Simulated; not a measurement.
Level of theory: DFT PBE, scalar-relativistic, plane waves, PAW. Settings: cutoff 420 eV, Γ-centred meshes spaced at most about 0.3 Å⁻¹ (2π included), Gaussian smearing. No spin polarisation.

Temperature and zero-point effects are left out.

Compare these two cells of Mg3S2, each relaxed at this level.

A.

```cif
data_structure
_symmetry_space_group_name_H-M 'I4/mmm'
_symmetry_Int_Tables_number 139
_cell_length_a 3.6218
_cell_length_b 3.6218
_cell_length_c 15.2296
_cell_angle_alpha 90.000
_cell_angle_beta 90.000
_cell_angle_gamma 90.000
_cell_volume 199.77
loop_
_atom_site_label
_atom_site_type_symbol
_atom_site_symmetry_multiplicity
_atom_site_Wyckoff_symbol
_atom_site_fract_x
_atom_site_fract_y
_atom_site_fract_z
_atom_site_occupancy
Mg1 Mg 2 a 0.00000 0.00000 0.00000 1
Mg2 Mg 4 e 0.00000 0.00000 0.34611 1
S1 S 4 e 0.00000 0.00000 0.16691 1
```

B.

```cif
data_structure
_symmetry_space_group_name_H-M 'P6_3/m'
_symmetry_Int_Tables_number 176
_cell_length_a 6.0584
_cell_length_b 6.0584
_cell_length_c 6.9936
_cell_angle_alpha 90.000
_cell_angle_beta 90.000
_cell_angle_gamma 120.000
_cell_volume 222.30
loop_
_atom_site_label
_atom_site_type_symbol
_atom_site_symmetry_multiplicity
_atom_site_Wyckoff_symbol
_atom_site_fract_x
_atom_site_fract_y
_atom_site_fract_z
_atom_site_occupancy
Mg1 Mg 6 h 0.72266 0.64310 0.25000 1
S1 S 2 c 0.66667 0.33333 0.75000 1
S2 S 2 b 0.00000 0.00000 0.50000 1
```

Task: Which would you expect to be lower, and how large is the difference?

Result: A is lower, by 84 meV/atom. A has space group I4/mmm (No. 139), 20.0 Å³/atom and a gap of 0.43 eV on its mesh; B has space group P6_3/m (No. 176), 22.2 Å³/atom and a gap of 1.24 eV. Counting S atoms around Mg (those within 1.25 times the shortest such distance or 1.15 times the sum of covalent radii, 1.27 where that leaves under three; a slash parts the counts of unlike sites), A has Mg 2/5 and B has Mg 3. The denser one is the lower, and pressure would at first widen the difference. Both come from invented guesses. The lowest form computed isn't among them: it has the anti-tetradymite type, space group R-3m (No. 166), 19.9 Å³/atom and lies 117 meV/atom below the best shown.

Kohn–Sham gaps at this level usually fall short of measured ones. Cells relaxed within their symmetry can be saddle points. Some candidate types were left out of the draw beforehand, so a known form may be missing.
